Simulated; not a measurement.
Relaxed free-standing sheet of WO$_{2}$ (a trial structure of the 1T type):

```yaml
crystal:
  lattice:
    - [2.88952, 0.00000, 0.00000]
    - [-1.44476, 2.50240, 0.00000]
    - [0.00000, 0.00000, 32.00000]
  periodic: [true, true, false]
  atoms:
    - { symbol: W, position: [0.00000, 0.00000, 0.50000] }
    - { symbol: O, position: [0.33333, 0.66667, 0.53762] }
    - { symbol: O, position: [0.66667, 0.33333, 0.46238] }
```

Level of theory: DFT PBE+D3(BJ), scalar-relativistic, plane waves, PAW. Cutoff 420 eV; k points 18×18×1 on the computed 3-atom cell (Γ-centred); Gaussian smearing, width 0.10 eV; no spin polarisation. No periodic images along c.

```json
{
 "Band gap on the sampled k points": "none (metal)",
 "Work function": "6.00 eV",
 "Bader charges (e)": "W1 2.18, O2 -1.09, O3 -1.09"
}
```

Path Γ–M–K–Γ, 16 steps a segment, one row in 4; levels in eV from the Fermi level, bands counted among those of the PAW valence electrons:

```
k (1/Å) point band 12  band 13  band 14  band 15  band 16  band 17
  0.000      Γ    -3.39    -0.42    -0.42     0.63     3.53     4.43
  0.314           -3.76    -0.54     0.07     0.74     3.88     4.44
  0.628           -3.66    -1.00     1.02     1.23     3.89     4.90
  0.942           -4.10    -1.44     2.02     2.09     4.77     5.31
  1.255      M    -3.97    -1.63     2.54     2.74     5.40     5.48
  1.437           -4.16    -1.33     2.31     2.58     5.37     5.46
  1.618           -4.25    -0.70     1.84     2.15     5.23     5.56
  1.799           -4.40     0.07     1.37     1.56     5.25     5.57
  1.980      K    -4.49     0.96     0.96     0.96     5.43     5.43
  2.343           -4.18     0.17     0.26     2.62     4.90     5.47
  2.705           -3.66    -0.20    -0.01     2.09     4.46     4.48
  3.067           -3.76    -0.40    -0.03     0.86     3.98     4.23
  3.430      Γ    -3.39    -0.42    -0.42     0.63     3.53     4.43
```

Spin-orbit coupling is left out, which matters for the bands of heavy elements. Spin polarisation was left out, and a magnetic state may lie lower.

Cost: 1 run of about 2.9 core-minutes, on Intel Xeon Processor @ 2.50GHz (Skylake/Cascade Lake) (shared hosts).